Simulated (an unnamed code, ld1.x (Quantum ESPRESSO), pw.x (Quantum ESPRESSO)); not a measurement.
## Si: does the TM potential hold in the solid?

* Element: Si
* Generator: ld1.x (Quantum ESPRESSO) 7.5
* Type: norm-conserving Troullier–Martins (Kleinman–Bylander form)
* Functional: PBE
* Relativity: scalar-relativistic
* Frozen core: [Ne]
* Valence charge: 4
* Reference configuration: 3s2 3p2
* Partial waves: 3p (bound): rc 1.80 bohr; 3d channel at 0.1 Ry: rc 1.85 bohr; 3s (bound): rc 1.85 bohr
* Local potential: the s channel
* Core correction: a·sin(br)/r model core inside 1.35 bohr

Crystal test: fcc Si in pw.x 7.5, no spin, 15³ k-points, Fermi–Dirac smearing 0.01 Ry, cutoffs 50/200 Ry. The reference is all-electron LAPW (unnamed code) with the same functional, mesh and smearing; V0 and B0 come from Birch–Murnaghan fits to the pressures at five volumes. Errors are pseudo minus all-electron; Δ is the rms difference of the E(V) curves that follow from these fits, minima aligned, over ±6 % about the mean V0. Mesh and smearing are coarse, so the numbers serve the comparison and aren't converged zero-temperature values; the lattice is a test structure that the element need not adopt.

All-electron: a0 = 3.869 Å (V0 = 14.48 Å³/atom), B0 = 82.7 GPa.

Question: How far does the potential miss the all-electron equation of state?

Answer: mean pressure error (GPa): -0.43; a0 (Å): 3.863; a0 error (%): -0.17; B0 error (%): +0.8; Δ (meV/atom): 1.4.

| V (Å³/atom) | P all-electron (GPa) | P pseudo (GPa) |
| --- | --- | --- |
| 13.704 | 5.12 | 4.63 |
| 14.064 | 2.56 | 2.11 |
| 14.425 | 0.32 | -0.11 |
| 14.786 | -1.65 | -2.05 |
| 15.146 | -3.38 | -3.76 |

Question: At the middle volume, how do free energy and pressure move when the wave cutoff is lowered (ecutrho kept at four times it)?

Answer:

| cutoff (Ry) | shift of F (meV/atom) | shift of P (GPa) |
| --- | --- | --- |
| 22 | +88.6 | -0.73 |
| 30 | +31.4 | -1.20 |
| 40 | +1.6 | -0.14 |

The run at the middle volume (120 k-points, 6 iterations) took about 6.7 s on one core of a shared host (Neoverse-V1, 32 threads, 247 GiB, load 10).
